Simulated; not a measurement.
All numbers below come from an electronic-structure code, DFT PBE, scalar-relativistic, plane waves, PAW. All cells share a 420 eV cutoff and Γ-centred k meshes spaced at most about 0.3 Å⁻¹ (about 0.25 or finer for metals, 2π included). No spin polarisation in the final relaxations.

These are static total energies at zero pressure. All come from trial cells, and lower structures may exist.

Question: Order these relaxed structures of SnGe₃Te₄ by energy, lowest first, with the energy over the lowest of them.
A.

Space group Pm-3m (No. 221). a = 6.127 Å, b = 6.127 Å, c = 6.127 Å, α = 90.00°, β = 90.00°, γ = 90.00°
| atom | site | symmetry | x | y | z |
| --- | --- | --- | --- | --- | --- |
| Sn | 1a | m-3m | 0.0000 | 0.0000 | 0.0000 |
| Ge | 3c | 4/mm.m | 0.5000 | 0.0000 | 0.5000 |
| Te | 3d | 4/mm.m | 0.0000 | 0.5000 | 0.0000 |
| Te | 1b | m-3m | 0.5000 | 0.5000 | 0.5000 |

B.

Space group Cm (No. 8). a = 12.381 Å, b = 8.609 Å, c = 4.442 Å, α = 90.00°, β = 92.56°, γ = 90.00°
```json
{"atom": "Sn", "site": "2a", "symmetry": "m", "x": "0.0016", "y": "0.0000", "z": "0.4927"}
{"atom": "Ge", "site": "4b", "symmetry": "1", "x": "0.7447", "y": "0.7517", "z": "0.0184"}
{"atom": "Ge", "site": "2a", "symmetry": "m", "x": "0.5000", "y": "0.0000", "z": "0.5031"}
{"atom": "Te", "site": "4b", "symmetry": "1", "x": "0.5146", "y": "0.7610", "z": "0.9538"}
{"atom": "Te", "site": "2a", "symmetry": "m", "x": "0.7554", "y": "0.0000", "z": "0.4474"}
{"atom": "Te", "site": "2a", "symmetry": "m", "x": "0.2663", "y": "0.0000", "z": "0.4444"}
```

C.

Space group Cmmm (No. 65). a = 8.653 Å, b = 12.224 Å, c = 4.320 Å, α = 90.00°, β = 90.00°, γ = 90.00°
```tsv
atom	site	symmetry	x	y	z
Sn	2d	mmm	0.0000	0.0000	0.5000
Ge	4e	..2/m	0.2500	0.2500	0.0000
Ge	2c	mmm	0.5000	0.0000	0.5000
Te	4g	2mm	0.7380	0.0000	0.0000
Te	4j	m2m	0.5000	0.7559	0.5000
```

Answer: B (0 meV/atom), C (15 meV/atom), A (30 meV/atom). Forms: B Sn and Ge ordered on rock salt sites, Cm; C Sn and Ge ordered on rock salt sites, Cmmm; A Sn and Ge ordered on rock salt sites, Pm-3m. Counting Ge or Te atoms around Sn (for each partner element, those within 1.25 times its shortest distance or 1.15 times the sum of covalent radii, where it is the nearest in units of that sum or under 1.3): B has Sn 6; C has Sn 6; A has Sn 6.

These runs have no spin–orbit coupling, which can matter for Te. Cells relaxed within their symmetry can be saddle points. Some types were kept out of the candidates beforehand, so the set may lack a known form.

Cost: 3 of the runs behind this (PBE cell relaxation; inputs of 8 atoms) took 3.8 to 26 min of wall time each, on one thread of Intel Xeon at 2.5 GHz (Skylake/Cascade Lake). Launch command: `dft run input.yaml --threads 1 --pin off --max-ram 2560MiB --backend cpu --events-out ev --progress --plain --runs-dir out`. The hosts were shared with other jobs. The program was a development build.
